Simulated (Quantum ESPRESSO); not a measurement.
A run of Quantum ESPRESSO 7.5:

pw.in

```
&CONTROL
  calculation = 'scf'
  prefix = 'pwscf'
  outdir = './tmp'
  pseudo_dir = './pseudo'
  tprnfor = .true.
  disk_io = 'nowf'
  verbosity = 'high'
/
&SYSTEM
  ibrav = 0
  nat = 3
  ntyp = 2
  ecutwfc = 45
  ecutrho = 360
  nbnd = 23
  occupations = 'tetrahedra'
  nspin = 2
  starting_magnetization(1) = 0.1429
  starting_magnetization(2) = 0
  nosym = .true.
/
&ELECTRONS
  conv_thr = 1.2d-07
  electron_maxstep = 120
  mixing_beta = 0.3
  mixing_ndim = 12
  mixing_mode = 'TF'
  startingpot = 'file'
/
ATOMIC_SPECIES
W    183.8400 w_pbe_v1.2.uspp.F.UPF
Te   127.6000 te_pbe_v1.uspp.F.UPF
CELL_PARAMETERS angstrom
   3.5635275300   -2.1845132600    0.0000000000
   3.5635275300    2.1845132600    0.0000000000
  -0.0035083400    0.0000000000    5.0253210900
ATOMIC_POSITIONS crystal
W      0.0000000000    0.0000000000    0.0000000000
Te     0.6879000000    0.6879000000    0.2889000000
Te     0.3121000000    0.3121000000    0.7111000000
K_POINTS automatic
3 3 2 0 0 0
HUBBARD {ortho-atomic}
U W-5d 3.0
```

The input start.in:

```
&CONTROL
  calculation = 'scf'
  prefix = 'pwscf'
  outdir = './tmp'
  pseudo_dir = './pseudo'
  disk_io = 'nowf'
  verbosity = 'high'
/
&SYSTEM
  ibrav = 0
  nat = 3
  ntyp = 2
  ecutwfc = 45
  ecutrho = 360
  nbnd = 23
  occupations = 'tetrahedra'
  nspin = 2
  starting_magnetization(1) = 0.1429
  starting_magnetization(2) = 0
  nosym = .true.
/
&ELECTRONS
  conv_thr = 1.2d-07
  electron_maxstep = 1
  mixing_beta = 0.3
  mixing_ndim = 12
  mixing_mode = 'TF'
  scf_must_converge = .false.
/
ATOMIC_SPECIES
W    183.8400 w_pbe_v1.2.uspp.F.UPF
Te   127.6000 te_pbe_v1.uspp.F.UPF
CELL_PARAMETERS angstrom
   3.5635275300   -2.1845132600    0.0000000000
   3.5635275300    2.1845132600    0.0000000000
  -0.0035083400    0.0000000000    5.0253210900
ATOMIC_POSITIONS crystal
W      0.0000000000    0.0000000000    0.0000000000
Te     0.6879000000    0.6879000000    0.2889000000
Te     0.3121000000    0.3121000000    0.7111000000
K_POINTS automatic
3 3 2 0 0 0
HUBBARD {ortho-atomic}
U W-5d 3.0
```

Contents of occup.txt:

```
 0.4272  0.2352  0.4329 -0.0241 -0.0370
 0.2352  0.1316  0.2349 -0.0594 -0.0171
 0.4329  0.2349  0.4443  0.0496 -0.0427
-0.0241 -0.0594  0.0496  0.9887 -0.0677
-0.0370 -0.0171 -0.0427 -0.0677  0.0081
 0.0000  0.0000  0.0000  0.0000  0.0000
 0.0000  0.0000  0.0000  0.0000  0.0000
 0.0000  0.0000  0.0000  0.0000  0.0000
 0.0000  0.0000  0.0000  0.0000  0.0000
 0.0000  0.0000  0.0000  0.0000  0.0000
 0.0000  0.0000  0.0000  0.0000  0.0000
 0.0000  0.0000  0.0000  0.0000  0.0000
 0.0000  0.0000  0.0000  0.0000  0.0000
 0.0000  0.0000  0.0000  0.0000  0.0000
 0.0000  0.0000  0.0000  0.0000  0.0000
 0.0000  0.0000  0.0000  0.0000  0.0000
 0.0000  0.0000  0.0000  0.0000  0.0000
 0.0000  0.0000  0.0000  0.0000  0.0000
 0.0000  0.0000  0.0000  0.0000  0.0000
 0.0000  0.0000  0.0000  0.0000  0.0000
 0.0000  0.0000  0.0000  0.0000  0.0000
 0.0000  0.0000  0.0000  0.0000  0.0000
 0.0000  0.0000  0.0000  0.0000  0.0000
 0.0000  0.0000  0.0000  0.0000  0.0000
 0.0000  0.0000  0.0000  0.0000  0.0000
 0.0000  0.0000  0.0000  0.0000  0.0000
 0.0000  0.0000  0.0000  0.0000  0.0000
 0.0000  0.0000  0.0000  0.0000  0.0000
 0.0000  0.0000  0.0000  0.0000  0.0000
 0.0000  0.0000  0.0000  0.0000  0.0000
```

Potentials or basis: GBRV 1.5 PBE.

Command:

```sh
$ OMP_NUM_THREADS=1 pw.x -in start.in > start.out
$ cp occup.txt tmp/pwscf.save/occup.txt
$ OMP_NUM_THREADS=1 pw.x -in pw.in > pw.out
```

Hardware: 1 thread of Arm Neoverse V1 (shared host).

Problem. Estimate the wall time of this run.

Solution. It took 81 s on 1 thread of Arm Neoverse V1, with other jobs on the host, peak memory 0.46 GiB. Counts: scf iterations 19, bands 23, k points 10, g dense 60941.
